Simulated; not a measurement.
# Polymorphs of Ta2SiI2O

These are results of DFT PBE, scalar-relativistic, plane waves, PAW, not measurements. All cells share a 420 eV cutoff and Γ-centred k meshes spaced at most about 0.3 Å⁻¹ (about 0.25 or finer for metals, 2π included). No spin polarisation.

Formation energies are uncorrected and refer to the elements' standard structures at the same level (O₂ as a molecule).

These are static total energies at zero pressure. The comparison covers the computed candidates alone. Weakly bound directions are ill-defined at this level, which has no dispersion term (I4mm, P4mm, Immm), and this can change margins and order among such cells. Spin–orbit coupling, which can matter for I and Ta, is left out. The reference form of I is held partly by dispersion forces, which this level lacks.

Invented guesses were relaxed alike, and ends that match in structure were merged. ΔE counts from the first row. Coordination counts I or O atoms around Si and Ta (for each partner element, those within 1.25 times its shortest distance or 1.15 times the sum of covalent radii, where it is the nearest in units of that sum or under 1.3; a plus sign parts groups by distance over the sum of covalent radii; the shortest distance is added where it exceeds 1.18 times the sum of covalent radii).

```csv
#,reached from,type and space group,atoms,Å³/atom,coordination,ΔE (meV/atom),gap on mesh (eV)
1,"a relaxed cell, shaken at random and relaxed again",I4mm (No. 107),6,26.6,"Ta 4, Si 1",0,0.00
2,LaGdBr2O2 type (P4mm),P4mm (No. 99),6,24.9,"Ta 4, Si 5 from 3.8 Å",207,0.00
3,CeAlCu2Ni2 type (Cmmm),Cmmm (No. 65),6,22.5,"Ta 1+4, Si 4 from 3.2 Å",395,0.00
4,Nd2AlCo2C type (Immm),Immm (No. 71),6,28.9,"Ta 1+2, Si 4 from 3.1 Å",445,0.00
```

The lowest: Space group I4mm (No. 107), tetragonal, a = 4.098 Å, c = 18.995 Å. Ta is surrounded by 2 O at 2.11 Å, 2 Si at 2.61 Å, 4 Ta at 2.90 Å and 2 I at 3.07 Å; around Si lie 1 I at 2.50 Å and 4 Ta at 2.61 Å; I on its first site is surrounded by 4 Ta at 3.07 Å and 4 O at 3.40 Å; I on its second site has 1 Si at 2.50 Å; O has 4 Ta at 2.11 Å and 4 I at 3.40 Å. Its energy over the elements is −0.66 eV/atom. A negative formation energy is needed for stability but isn't enough: competing phases decide. An observed structure of this formula, if there is one, may be missing.

```
Ta Si I O
1.0
    -2.04881    2.04881    9.49741
     2.04881   -2.04881    9.49741
     2.04881    2.04881   -9.49741
Ta Si I O
2 1 2 1
Direct
  0.05802 0.55802 0.50000
  0.55802 0.05802 0.50000
  0.64331 0.64331 0.00000
  0.43742 0.43742 0.00000
  0.77470 0.77470 0.00000
  0.03127 0.03127 0.00000
```

The second: Space group P4mm (No. 99), tetragonal, a = 4.102 Å, c = 8.873 Å. Ta has 2 O at 2.11 Å, 2 Si at 2.58 Å, 4 Ta at 2.90 Å and 2 I at 3.05 Å; Si is surrounded by 4 Ta at 2.58 Å, 4 O at 3.56 Å and 5 I at 3.83 Å; around I on its first site lie 4 Ta at 3.05 Å, 4 O at 3.39 Å, 1 Si at 3.83 Å and 4 I at 3.85 Å; around O lie 4 Ta at 2.11 Å, 4 I at 3.39 Å, 4 Si at 3.56 Å, 4 O at 4.10 Å and 1 I at 4.30 Å; 1 more site not described. The shortest distance is 2.11 Å (Ta–O) in the first and 2.11 Å (Ta–O) in the second. Cells relaxed within their symmetry can be saddle points. Some candidate types were left out of the draw beforehand, so a known form may be missing.
